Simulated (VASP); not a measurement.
# Rb (Fm-3m) in VASP: notebook

One crystal, Rb, is run at these levels: PBE; tasks: single point.

Everything below comes from runs of VASP 6.6.1. Logs are shortened: lines on timing, memory, paths and dates and some standing lists are left out, and cuts for length are marked.

## (1) The structure

It takes space group Fm-3m (No. 225, cubic). Conventional cell: a = 7.152 Å, b = 7.152 Å, c = 7.152 Å, α = 90.00°, β = 90.00°, γ = 90.00°.

This isn't the form of Rb at room conditions, which is bcc.

## (2) Single point, PBE

Contents of INCAR:

```
PREC = Accurate
ENCUT = 520
EDIFF = 1E-6
ISMEAR = -1
SIGMA = 0.03
LREAL = F
LASPH = T
NELM = 80
ALGO = Normal
ISIF = 2
LWAVE = F
LCHARG = T
GGA = PE
LELF = T
LVHAR = T
NBANDS = 10
```

Contents of KPOINTS:

```
Automatic mesh
0
Gamma
  11 11 11
```

Contents of POSCAR:

```
Rb
1.0
    0.0000000000      3.5757758667      3.5757758667
    3.5757758667      0.0000000000      3.5757758667
    3.5757758667      3.5757758667      0.0000000000
Rb
1
Direct
    0.0000000000      0.0000000000      0.0000000000
```

Potentials or basis: VASP PAW PBE potentials, release 64 (Rb_sv).

Launch:

```
> cat potpaw_PBE.64/Rb_sv/POTCAR > POTCAR
> mpirun -np 1 vasp_std > vasp.out
```

OUTCAR:

```text
PREC = Accurate
   ENCUT = 520
   EDIFF = 1E-6
   ISMEAR = -1
   LREAL = F
   LASPH = T
   NELM = 80
   ISIF = 2
   GGA = PE

 ion  position               nearest neighbor table
   1  0.000  0.000  0.000-

  LATTYP: Found a face centered cubic cell.
 ALAT       =     7.1515517334

  Lattice vectors:

 A1 = (   0.0000000000,   3.5757758667,   3.5757758667)
 A2 = (   3.5757758667,   0.0000000000,   3.5757758667)
 A3 = (   3.5757758667,   3.5757758667,   0.0000000000)

Analysis of symmetry for initial positions (statically):
=====================================================================
 Subroutine PRICEL returns:
 Original cell was already a primitive cell.

 Routine SETGRP: Setting up the symmetry group for a
 face centered cubic supercell.

 Subroutine GETGRP returns: Found 48 space group operations
 (whereof 48 operations were pure point group operations)
 out of a pool of 48 trial point group operations.

The static configuration has the point symmetry O_h .

Analysis of symmetry for dynamics (positions and initial velocities):
=====================================================================
 Subroutine PRICEL returns:
 Original cell was already a primitive cell.

 Routine SETGRP: Setting up the symmetry group for a
 face centered cubic supercell.

 Subroutine GETGRP returns: Found 48 space group operations
 (whereof 48 operations were pure point group operations)
 out of a pool of 48 trial point group operations.

The dynamic configuration has the point symmetry O_h .

 Subroutine INISYM returns: Found 48 space group operations
 (whereof 48 operations are pure point group operations),
 and found     1 'primitive' translations

----------------------------------------------------------------------------------------

                                     Primitive cell

  volume of cell :      91.4410

  direct lattice vectors                    reciprocal lattice vectors
     0.000000000  3.575775867  3.575775867    -0.139829793  0.139829793  0.139829793
     3.575775867  0.000000000  3.575775867     0.139829793 -0.139829793  0.139829793
     3.575775867  3.575775867  0.000000000     0.139829793  0.139829793 -0.139829793

  length of vectors
     5.056910727  5.056910727  5.056910727     0.242192306  0.242192306  0.242192306

  position of ions in fractional coordinates (direct lattice)
     0.000000000  0.000000000  0.000000000

  ion indices of the primitive-cell ions
   primitive index   ion index
                 1           1

----------------------------------------------------------------------------------------

 KPOINTS: Automatic mesh

Automatic generation of k-mesh.
 Grid dimensions read from file:
 generate k-points for:   11   11   11

 Generating k-lattice:

  Cartesian coordinates                     Fractional coordinates (reciprocal lattice)
    -0.012711799  0.012711799  0.012711799     0.090909091  0.000000000  0.000000000
     0.012711799 -0.012711799  0.012711799     0.000000000  0.090909091  0.000000000
     0.012711799  0.012711799 -0.012711799     0.000000000  0.000000000  0.090909091

  Length of vectors
     0.022017482  0.022017482  0.022017482

  Shift w.r.t. Gamma in fractional coordinates (k-lattice)
     0.000000000  0.000000000  0.000000000

 Subroutine IBZKPT returns following result:
 ===========================================

 Found     56 irreducible k-points:

 Following reciprocal coordinates:
            Coordinates               Weight
  0.000000  0.000000  0.000000      1.000000
  0.090909  0.000000  0.000000      8.000000
  0.181818  0.000000  0.000000      8.000000
  0.272727  0.000000  0.000000      8.000000
  0.363636  0.000000  0.000000      8.000000
  0.454545  0.000000  0.000000      8.000000
[... 16 lines left out ...]
 -0.272727  0.181818  0.000000     24.000000
 -0.181818  0.181818  0.000000     12.000000
 [... further k-points ...]
   k-points           NKPTS =     56   k-points in BZ     NKDIM =     56   number of bands    NBANDS=     10
   number of dos      NEDOS =    301   number of ions     NIONS =      1
   total plane-waves  NPLWV =  64000
   dimension x,y,z NGX =    40 NGY =   40 NGZ =   40
   dimension x,y,z NGXF=    80 NGYF=   80 NGZF=   80
   ions per type =               1
   NGX,Y,Z   is equivalent  to a cutoff of  13.15, 13.15, 13.15 a.u.
   NGXF,Y,Z  is equivalent  to a cutoff of  26.30, 26.30, 26.30 a.u.
 SYSTEM =  unknown system
   PREC   = accura    normal or accurate (medium, high low for compatibility)
   ISTART =      0    job   : 0-new  1-cont  2-samecut
   ICHARG =      2    charge: 1-file 2-atom 10-const
   ISPIN  =      1    spin polarized calculation?
   LNONCOLLINEAR =      F non collinear calculations
   LSORBIT =      F    spin-orbit coupling
   LASPH  =      T    aspherical Exc in radial PAW
   ENCUT  =  520.0 eV  38.22 Ry    6.18 a.u.   9.40  9.40  9.40*2*pi/ulx,y,z
   NELM   =     80;   NELMIN=  2; NELMDL= -5     # of ELM steps
   EDIFF  = 0.1E-05   stopping-criterion for ELM
   LREAL  =      F    real-space projection
   EDIFFG = 0.1E-04   stopping-criterion for IOM
   NSW    =      0    number of steps for IOM
   IBRION =     -1    ionic relax: 0-MD 1-quasi-New 2-CG
   NFREE  =      0    steps in history (QN), initial steepest desc. (CG)
   ISIF   =      2    stress and relaxation
   ISYM   =      2    0-nonsym 1-usesym 2-fastsym
   POTIM  = 0.5000    time-step for ionic-motion
   TEBEG  =    0.0;   TEEND  =   0.0 temperature during run
   PSTRESS=    0.0 pullay stress
   NELECT =       9.0000    total number of electrons
   NUPDOWN=      -1.0000    fix difference up-down
   EMIN   =  10.00;   EMAX   =-10.00  energy-range for DOS
   EFERMI =   0.00;   METHOD = LEGACY
   ISMEAR =    -1;   SIGMA  =   0.03  broadening in eV -4-tet -1-fermi 0-gaus
   EFERMI_NEDOS =   21; number of points for ismear=-14 and -15
   IALGO  =     38    algorithm
   IMIX   =      4    mixing-type and parameters
     AMIX     =   0.40;   BMIX     =  1.00
     AMIX_MAG =   1.60;   BMIX_MAG =  1.00
  volume/ion in A,a.u.               =      91.44       617.07
  Fermi-wavevector in a.u.,A,eV,Ry     =   0.755861  1.428371  7.773364  0.571326
  Thomas-Fermi vector in A             =   1.853851
   LORBIT       =      0    0 simple, 1 ext, 2 COOP (PROOUT), +10 PAW based schemes
   GGA     = PE    functional components
   LHFCALC =     F    Hartree Fock is set to
   AEXX    =    0.0000 exact exchange contribution
   IVDW    =     0    specifies the selected vdW correction
   LEPSILON=     F    determine dielectric tensor
   LRPA    =     F    only Hartree local field effects (RPA)
 non-spin polarized calculation
  energy-cutoff  :      520.00
  volume of cell :       91.44
 maximum number of plane-waves:      2482
 NGX is ok and might be reduce to    40
   NGX = 19   NGY = 19   NGZ = 19

 number of electron       9.0000000 magnetization

 Free energy of the ion-electron system (eV)
  ---------------------------------------------------
  ext. energy  EPLUGINS =         0.00000000
  ---------------------------------------------------
  free energy    TOTEN  =        -0.93744283 eV

  energy without entropy =       -0.93443851  energy(sigma->0) =       -0.93594067

 E-fermi :   0.0254     XC(G=0):  -5.4541

 val. band max:       -0.0131331727   @ k =  -0.2727   0.2727   0.0000
 cond. band min:       0.0534517130   @ k =  -0.2727   0.2727   0.0909
 fundamental gap:      0.0665848857
 Fermi energy:         0.0253965096

 k-point     1 :       0.0000    0.0000    0.0000
  band No.  band energies     occupation
      1     -28.8997      2.00000
      2     -12.9435      2.00000
      3     -12.9435      2.00000
      4     -12.9435      2.00000
      5      -1.9654      2.00000
      6       3.5900      0.00000
      7       3.5900      0.00000
      8       3.5900      0.00000
      9       4.9193      0.00000
     10       4.9193      0.00000

 k-point     2 :       0.0909    0.0000    0.0000
  band No.  band energies     occupation
      1     -28.8994      2.00000
      2     -12.9511      2.00000
      3     -12.9446      2.00000
      4     -12.9446      2.00000
      5      -1.8735      2.00000
      6       3.3305      0.00000
      7       3.6297      0.00000
      8       3.6297      0.00000
      9       4.8099      0.00000
     10       4.8099      0.00000

 k-point     3 :       0.1818    0.0000    0.0000
  band No.  band energies     occupation
      1     -28.8986      2.00000
      2     -12.9711      2.00000
      3     -12.9473      2.00000
      4     -12.9473      2.00000
      5      -1.6045      2.00000
      6       2.7763      0.00000
      7       3.6871      0.00000
      8       3.6871      0.00000
      9       4.6764      0.00000
     10       4.6764      0.00000

 k-point     4 :       0.2727    0.0000    0.0000
  band No.  band energies     occupation
      1     -28.8976      2.00000
      2     -12.9970      2.00000
      3     -12.9509      2.00000
      4     -12.9509      2.00000
      5      -1.1784      2.00000
      6       2.1384      0.00000
      7       3.6233      0.00000
      8       3.6233      0.00000
      9       4.8184      0.00000
     10       4.8184      0.00000
[... 222 lines left out ...]
 k-point    22 :      -0.3636    0.1818    0.0000
  band No.  band energies     occupation
      1     -28.8958      2.00000
      2     -13.0225      2.00000
      3     -12.9762      2.00000
      4     -12.9585      2.00000
      5       0.0600      0.47927
      6       1.1981      0.00000
      7       2.5410      0.00000
      8       3.6227      0.00000
      9       4.9181      0.00000
     10       5.1298      0.00000

 k-point    23 :      -0.2727    0.1818    0.0000
  band No.  band energies     occupation
      1     -28.8964      2.00000
      2     -13.0100      2.00000
      3     -12.9733      2.00000
      4     -12.9541      2.00000
      5      -0.5337      2.00000
      6       1.8245      0.00000
      7       2.5985      0.00000
      8       3.7533      0.00000
      9       4.5870      0.00000
     10       5.4901      0.00000

 k-point    24 :      -0.1818    0.1818    0.0000
  band No.  band energies     occupation
      1     -28.8973      2.00000
      2     -12.9946      2.00000
      3     -12.9651      2.00000
      4     -12.9500      2.00000
      5      -1.0353      2.00000
      6       2.2820      0.00000
      7       2.9120      0.00000
      8       3.9665      0.00000
      9       4.1750      0.00000
     10       5.3057      0.00000

 [... further k-points ...]
[... 5 lines left out ...]
  --------------------------------------------------------------------------------------
  -------------------------------------------------------------------------------------
  Total       -0.0020470     -0.0020470     -0.0020470      0.0000000      0.0000000     -0.0000000
  in kB       -0.0358663     -0.0358663     -0.0358663      0.0000000      0.0000000     -0.0000000
  external PRESSURE =      -0.0358663 kB  Pullay stress =       0.0000000 kB

 VOLUME and BASIS-vectors are now :
 -----------------------------------------------------------------------------
  energy-cutoff  :      520.00
  volume of cell :       91.44
      direct lattice vectors                 reciprocal lattice vectors
     0.000000000  3.575775867  3.575775867    -0.139829793  0.139829793  0.139829793
     3.575775867  0.000000000  3.575775867     0.139829793 -0.139829793  0.139829793
     3.575775867  3.575775867  0.000000000     0.139829793  0.139829793 -0.139829793

 POSITION                                       TOTAL-FORCE (eV/Angst)
 -----------------------------------------------------------------------------------
      0.00000      0.00000      0.00000        -0.000000     -0.000000     -0.000000
 -----------------------------------------------------------------------------------
    total drift:                               -0.000000     -0.000000     -0.000000

  FREE ENERGIE OF THE ION-ELECTRON SYSTEM (eV)
  ---------------------------------------------------
  free  energy   TOTEN  =        -0.9374428259 eV

  energy  without entropy=       -0.9344385099  energy(sigma->0) =       -0.93594067
```

It took 43 s on 1 thread of Intel Xeon Platinum 8488C (Sapphire Rapids), shared host; peak memory 0.24 GiB.

What came out:

- Free energy: -0.9374 eV
- Pressure: 0.0 GPa
- Band gap on the k mesh: none (metal or under the smearing width)

Levels at points of the mesh, in eV from the Fermi level:
```csv
k point,band 3,band 4,band 5,band 6,band 7,band 8
"(0.00, 0.00, 0.00)",-12.97,-12.97,-1.99,3.56,3.56,3.56
```

[end of part 1 of 2]
